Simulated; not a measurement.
A trial cell of Zn₃O, before relaxation:

```cif
data_structure
_symmetry_space_group_name_H-M 'P 1'
_symmetry_Int_Tables_number 1
_cell_length_a 2.9000
_cell_length_b 2.9000
_cell_length_c 6.9200
_cell_angle_alpha 90.000
_cell_angle_beta 90.000
_cell_angle_gamma 120.000
_cell_volume 50.40
loop_
_atom_site_label
_atom_site_type_symbol
_atom_site_fract_x
_atom_site_fract_y
_atom_site_fract_z
_atom_site_occupancy
Zn1 Zn 0.33333 0.66667 0.16000 1
Zn2 Zn 0.66667 0.33333 0.84000 1
Zn3 Zn 0.00000 0.00000 0.50000 1
O1 O 0.00000 0.00000 0.00000 1
```

Computed with DFT PBE, scalar-relativistic, plane waves, PAW. Cutoff 420 eV, Gaussian smearing, Γ-centred meshes. Cell and atoms relax first on a coarse mesh, the cell is then made exact in the group found at 0.06 to 0.08 Å, and last on a converged mesh; the steps can't lower the symmetry of their start. No spin polarisation.

A guess keeps its type if space group and coordination stay and the shape of the cell changes little (axis ratios within about 15 %, angles within 6°); the volume may change.

Question: Does it keep its structure type, or change into something else?

Answer: It keeps its type. The symmetry stays P-3m1 (No. 164). The volume per atom grows by 4.6 %, from 12.6 to 13.2 Å³. The shortest distance goes from 2.01 Å (Zn–O) to 2.18 Å (Zn–O). The ratio c/a of the conventional cell changes by a factor of 0.95. Counting neighbours within 15 % of an atom's shortest distance, the start has O 6, Zn 3/12 and the end O 6, Zn 3/12.

Energies over the elements count from the elements' standard structures at the same level (O₂ as a molecule), with no fitted energy shifts.

Question: At what energy does it end?

Answer: −0.49 eV/atom.

The last run used a 12×12×6 mesh (in the run's order of axes) for its 4-atom cell and Gaussian smearing of 0.10 eV. A structure relaxed within its symmetry needn't be a true minimum. Another cell of the same search, in P3m1, lies 68 meV/atom lower, so this cell isn't the stable form at this level.

In counts of neighbours, a slash parts the counts of unlike sites.

Wall time of the runs with 4 atoms in the input, where recorded: PBE single point (2 runs), 12 to 15 s each; PBE cell relaxation (3 runs), 23 s to 3.5 min each. They ran on one thread of Intel Xeon at 2.5 GHz (Skylake/Cascade Lake). Launch command: `dft run input.yaml --threads 1 --pin off --max-ram 2560MiB --backend cpu --events-out ev --progress --plain --runs-dir out`. The times give a sense of scale, and aren't a controlled comparison. The hosts were shared with other jobs. The program was a development build.
